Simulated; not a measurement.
LaIn$_{3}$: reading a single point

```
In La
1.0
     4.64378    0.00000    0.00000
     0.00000    4.64378    0.00000
     0.00000    0.00000    4.64378
In La
3 1
Direct
  0.00000 0.50000 0.50000
  0.50000 0.00000 0.50000
  0.50000 0.50000 0.00000
  0.00000 0.00000 0.00000
```

Level: PBE, no spin polarisation; 420 eV; 7×7×7 Γ-centred mesh; fermi-dirac occupations (width 0.1 eV); the program, fixed geometry.

(1) Describe some of the short contacts.

(2) What is the formation energy?

(3) What does the stress say?

(4) Give the Bader charges.

(5) Is there a gap?

Origin: a known structure type with other elements, at an estimated volume, so it need not be a known compound. Caveats: f levels without a U or exact exchange are poorly placed.

Results:

(1) In–In at 3.28 Å: least valence density 0.15 e/Å³ and ELF 0.34 there. In–La at 3.28 Å: least valence density 0.15 e/Å³ and ELF 0.17 there. These are pseudo-fields; inside the PAW spheres they differ from the all-electron ones.

(2) -0.44 eV an atom against the elements' usual phases (free molecules for gases, crystals otherwise, with no correction for O₂ or N₂), so it is bound against them; other compounds may still compete. Relaxing would lower it.

(3) The pressure is 6.2 GPa (compression positive), so with the atoms held at these fractions the cell would first expand.

(4) Bader charges in e: La +1.04, In -0.35. In the mean La gives up most and In takes most.

(5) It is a metal, with about 2.1 states/eV a cell as the mean within 0.25 eV of the Fermi level, mostly In p (44 %), La d (31 %) and In s (14 %).

The run behind this (4 atoms in its input) needed 20 s (wall time) on one thread (processor not recorded). The program was a development build.
